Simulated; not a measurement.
The calculation used an electronic-structure code, DFT PBE, scalar-relativistic, plane waves, PAW. All cells share a 420 eV cutoff and Γ-centred k meshes spaced about 0.3 Å⁻¹ or finer (0.25 for metals, 2π included). Collinear spin where magnetic atoms keep a moment.

Temperature and zero-point effects are left out.

Two forms of Mg3MnP3 were relaxed alike.

A. (ferromagnetic moments up to 3.6 μB) Space group Pm-3m (No. 221), cubic, a = 5.157 Å. Around Mg lie 4 P at 2.58 Å; around Mn lie 6 P at 2.58 Å; P has 2 Mn at 2.58 Å and 4 Mg at 2.58 Å.

B. (ferromagnetic moments up to 3.7 μB) Space group Pmmm (No. 47), orthorhombic, a = 3.292 Å, b = 4.058 Å, c = 10.700 Å. Mg on a site of symmetry mmm has 4 P at 2.61 Å and 2 P at 3.04 Å; Mg on a site of symmetry mm2 has 5 P at 2.58–2.65 Å; around Mn lie 2 P at 2.31 Å; P on a site of symmetry mmm is surrounded by 6 Mg at 2.58–2.61 Å; P on a site of symmetry mm2 has 1 Mn at 2.31 Å and 4 Mg at 2.65 Å.

Problem. Which is lower in energy, and by how much?

Solution. A is lower, by 21 meV/atom. A has space group Pm-3m (No. 221), 19.6 Å³/atom and no gap on its mesh; B has space group Pmmm (No. 47), 20.4 Å³/atom and no gap. Counting P atoms around Mg and Mn (those within 1.25 times the shortest such distance or 1.15 times the sum of covalent radii; a plus sign parts nearer from farther groups; a slash parts the counts of unlike sites), A has Mg 4, Mn 6 and B has Mg 5/4+2, Mn 2. The denser one is the lower, and pressure would at first widen the difference. Both come from trial cells of a structure search.

The k mesh leaves some 4 meV/atom of noise in the energy of each metallic cell. Another magnetic order may lie lower. With atoms moved at random, A came back. B had no clear such test and can be a saddle point.

Wall times, where recorded: PBE phonon run, 2.4 min on 3 threads; PBE cell relaxation (2 runs, 7 atoms), 36 s to 6.5 min each on one thread. They ran on Arm Neoverse V1. Launch command of the longest: `dft run input.yaml --threads 1 --pin off --max-ram 2560MiB --backend cpu --events-out ev --progress --plain --runs-dir out`. Each time covers all that its run computed. The hosts were shared with other jobs. The program was a development build.
